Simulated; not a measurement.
## A Sn vacancy and a Te vacancy, 9.43 Å apart on the ideal sites in rocksalt SnTe, 62 atoms, charge 0

All numbers come from an electronic-structure code (PAW, plane waves, no spin–orbit coupling) at the single k point (¼, ¼, ¼) without its symmetry partners. The atoms were relaxed with PBEsol in a fixed cell; other functionals are single points on those atoms unless said otherwise. The valence top and gap of the host come from the perfect supercell at Γ, which can miss a band edge that doesn't fold there, PBEsol gap 0.17 eV, r²SCAN gap 0.02 eV.

Cell: a = 12.569 Å, b = 12.569 Å, c = 12.569 Å, α = 90.00°, β = 90.00°, γ = 90.00°.

Nearest atoms after relaxation, from the placed atom (for vacancies from the middle of the vacant sites): Te at 1.54 Å, Sn at 1.72 Å, Sn at 3.32 Å, Sn at 3.36 Å, Te at 3.47 Å, Sn at 3.53 Å, Te at 3.54 Å, Te at 3.55 Å.

Chemical potentials μ are those of reference phases of the elements at zero temperature by the same functional (the usual solids, diamond for C, grey Sn, and the molecules H2, N2, O2, F2, Cl2, Br2 and S8).

```csv
functional,E(defect) − E(host) − Σ nμ + q·E_VBM (eV),monopole (eV),alignment (eV),formation energy at E_F = VBM (eV),moment (μB),"wall time, shared host"
PBEsol,2.36,0.00,0.00,2.36,0.0,30 s on NVIDIA GB200 (relaxation)
r²SCAN,1.74,0.00,0.00,1.74,0.0‡,13 s on NVIDIA GB200
```

r²SCAN one-electron levels near the gap (the ten most localised at most), from the host's valence top:

```
level (eV)  spin  filling  atoms sharing it  element of the atom with most weight
      0.19    up     0.00              24.2                                spread
      0.19  down     0.00              24.2                                spread
      0.28    up     0.00              39.5                                spread
      0.28  down     0.00              39.5                                spread
```

All elements are taken at their own reference at once; growth conditions shift these energies, within the limits that competing phases set.

One k point and a cell of this size can leave errors of several tenths of an eV in such numbers.

‡ the moment ended far from its start, and no run at another spin was made to compare.
